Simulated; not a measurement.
**PtF3: from a trial structure to a relaxed crystal**

All numbers below come from an electronic-structure code, DFT PBE, scalar-relativistic, plane waves, PAW. Cutoff 420 eV, Γ-centred k mesh, Gaussian smearing, collinear spin, first started from parallel moments.

PtF3 was placed on the BiF3 (D0_3) structure type (Fm-3m, No. 225), with Pt in place of Bi, at a guessed volume.

```
Pt F
1.0
     0.00000    2.99520    2.99520
     2.99520    0.00000    2.99520
     2.99520    2.99520    0.00000
Pt F
1 3
Cartesian
  0.0000 0.0000 0.0000
  2.9952 2.9952 2.9952
  1.4976 1.4976 1.4976
  4.4928 4.4928 4.4928
```

Cell and atoms relax at zero pressure; the relaxation can't lower the symmetry of the start. After a coarse first stage the cell is made exact in the group found at 0.06 Å.

Formation energies are uncorrected and refer to the elements' standard structures at the same level (F₂ as a molecule).

Which crystal results?

It keeps Fm-3m (No. 225). The result has the BiF3 (D0_3) structure. Conventional cell: a = 5.565 Å. Around Pt lie 8 F at 2.41 Å and 6 F at 2.78 Å; F on Wyckoff site b (1 atom of the primitive cell) is coordinated by 8 F at 2.41 Å and 6 Pt at 2.78 Å; around F on Wyckoff site c (2 atoms of the primitive cell) lie 4 F at 2.41 Å, 4 Pt at 2.41 Å and 6 F at 2.78 Å.

```xyz
4
Lattice="0.0000 2.7827 2.7827 2.7827 0.0000 2.7827 2.7827 2.7827 0.0000" Properties=species:S:1:pos:R:3 pbc="T T T"
Pt    0.0000    0.0000    0.0000
F     2.7827    2.7827    2.7827
F     1.3914    1.3914    1.3914
F     4.1741    4.1741    4.1741
```

What are its volume, energy, gap and moment?

The volume per atom is 10.77 Å³ and the density is 9.71 g/cm³. The energy over the elements is -0.17 eV/atom. The gap on the 14×14×14 mesh is 0 eV (a metal), the net moment per atom is 0.75 μB and the largest site moment is 1.73 μB.

The final run used a 14×14×14 mesh on its 4-atom cell and 0.10 eV smearing. For metals, differences of a few meV/atom aren't resolved. Spin–orbit coupling is left out. Symmetry constrained the relaxation, so the result can be a saddle point.

Cost: 3 runs of about 1.3 core-minutes in all, on Arm Neoverse V1 (shared hosts).